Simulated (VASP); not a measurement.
Wanted: the native input for a VASP 6.6.1 run.

```
Task                   : relaxation of the atoms
Functional             : PBE
Dispersion             : D3(BJ)
Potentials or basis    : VASP PAW PBE potentials, release 64 (Li_sv, O)
Cutoff                 : 520 eV
k mesh                 : 9 × 9 × 1
Occupations            : gaussian, width 0.03 eV
Spin                   : no spin polarisation
Dipole correction      : yes
Further INCAR settings : ALGO = Normal; EDIFF = 1e-06; IBRION = 2; EDIFFG = -0.01; NSW = 90
```

The structure of Li2O lies in POSCAR:

```
Li2O
1.0
    3.1955711100      0.0000000000      0.0000000000
   -1.5977855600      2.7674457500      0.0000000000
    0.0000000000      0.0000000000     25.7412282900
Li O
10 5
Direct
    1.0000000000      0.0000000000      0.2719373000
    0.3333330000      0.6666670000      0.3226179000
    0.6666670000      0.3333330000      0.3732985000
    1.0000000000      1.0000000000      0.4239791000
    0.3333330000      0.6666670000      0.4746597000
    0.6666670000      0.3333330000      0.5253403000
    1.0000000000      1.0000000000      0.5760209000
    0.3333330000      0.6666670000      0.6267015000
    0.6666670000      0.3333330000      0.6773821000
    1.0000000000      1.0000000000      0.7280627000
    0.6666670000      0.3333330000      0.2972756900
    0.3333330000      0.6666670000      0.3986368900
    0.0000000000      1.0000000000      0.4999980900
    0.6666670000      0.3333330000      0.6013592900
    0.3333330000      0.6666670000      0.7027243100
```

The cell was built by a generator and needn't be a form met in nature.

These files were run (other wordings do the same):

INCAR

```
PREC = Accurate ; ENCUT = 520
EDIFF = 1E-6 ; ISMEAR = 0
SIGMA = 0.03 ; LREAL = False
LASPH = True ; NELM = 120
ALGO = Normal ; ISIF = 2
LWAVE = False ; LCHARG = False
LDIPOL = True ; IDIPOL = 3
DIPOL = 0.5 0.5 0.500 ; GGA = PE
IVDW = 12 ; IBRION = 2
NSW = 90 ; EDIFFG = -0.01
KPAR = 4
```

KPOINTS

```
Automatic mesh
0
Gamma
  9 9 1
```

Potentials or basis: VASP PAW PBE potentials, release 64 (Li_sv, O).

Launch:

```sh
$ cat potpaw_PBE.64/Li_sv/POTCAR potpaw_PBE.64/O/POTCAR > POTCAR
$ mpirun -np 4 vasp_std > vasp.out
```

It gave:

* Energy gained by relaxing: 0.9 meV/atom
* Ionic steps: 19
* Largest force after relaxing: 0.007 eV/Å
* Band gap on the k mesh: 2.93 eV, direct
* Dispersion energy per atom: -0.235 eV

It took 7.8 min on 4 MPI ranks on AMD EPYC 7R13 Processor (Zen 3), on a shared host, peak memory 0.37 GiB a rank.
